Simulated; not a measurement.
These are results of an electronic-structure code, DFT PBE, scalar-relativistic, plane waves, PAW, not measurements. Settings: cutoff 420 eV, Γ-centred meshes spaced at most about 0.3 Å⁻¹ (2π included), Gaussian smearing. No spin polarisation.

All energies are static (0 K, no zero-point motion).

Two forms of ScAl2N3 were relaxed alike.

A.

```xyz
6
Lattice="-1.4867 2.1625 4.4593 1.4867 -2.1625 4.4593 1.4867 2.1625 -4.4593" Properties=species:S:1:pos:R:3 pbc="T T T"
Sc    0.0000    0.0000    0.0000
Al    0.0000    0.0000    5.9579
Al    0.0000    0.0000    2.9606
N     0.0000    2.1625    2.8582
N     1.4867    0.0000    1.6011
N     0.0000    2.1625    0.0000
```

B.

```xyz
6
Lattice="2.9966 0.0000 0.0000 -1.4983 2.5951 0.0000 0.0000 0.0000 7.3074" Properties=species:S:1:pos:R:3 pbc="T T T"
Sc    0.0000    0.0000    0.0000
Al    1.4983    0.8650    4.8264
Al    0.0000    1.7301    2.4811
N     0.0000    1.7301    5.9631
N     1.4983    0.8650    1.3444
N     0.0000    0.0000    3.6537
```

Task: Which form is favoured at zero pressure, and by what margin per atom?

Result: B is lower, by 25 meV/atom. A has Sc and Al ordered on rock salt sites, space group Immm (No. 71), 9.6 Å³/atom and a gap of 1.39 eV on its mesh; B has Sc and Al ordered on rock salt sites, space group P-3m1 (No. 164), 9.5 Å³/atom and a gap of 1.07 eV. In A, Sc is surrounded by 6 N at 2.16–2.18 Å, 10 Al at 2.96–3.02 Å and 2 Sc at 2.97 Å; Al is surrounded by 6 N at 2.01–2.16 Å, 5 Sc at 2.96–3.02 Å and 7 Al at 2.97–3.00 Å; around N on a site of symmetry mm2 lie 2 Al at 2.01 Å, 2 Al at 2.16 Å and 2 Sc at 2.18 Å; 1 more site not described. In B, around Sc lie 6 N at 2.19 Å, 6 Sc at 3.00 Å and 6 Al at 3.02 Å; Al is surrounded by 6 N at 2.07–2.09 Å, 9 Al at 2.91–3.00 Å and 3 Sc at 3.02 Å; around N on a site of symmetry 3m lie 3 Al at 2.07 Å and 3 Sc at 2.19 Å; 1 more site not described. Both come from invented guesses. Shaken at random and relaxed again, B came back. The lowest form computed isn't among them: it has Sc and Al ordered on wurtzite sites, space group Cmc2_1 (No. 36), 11.7 Å³/atom and lies 88 meV/atom below the best shown.

Kohn–Sham gaps at this level usually fall short of measured ones. Cells without such a test can be saddle points. Some structure types and database cells were kept out of the candidates from the start, so a known form may be missing.
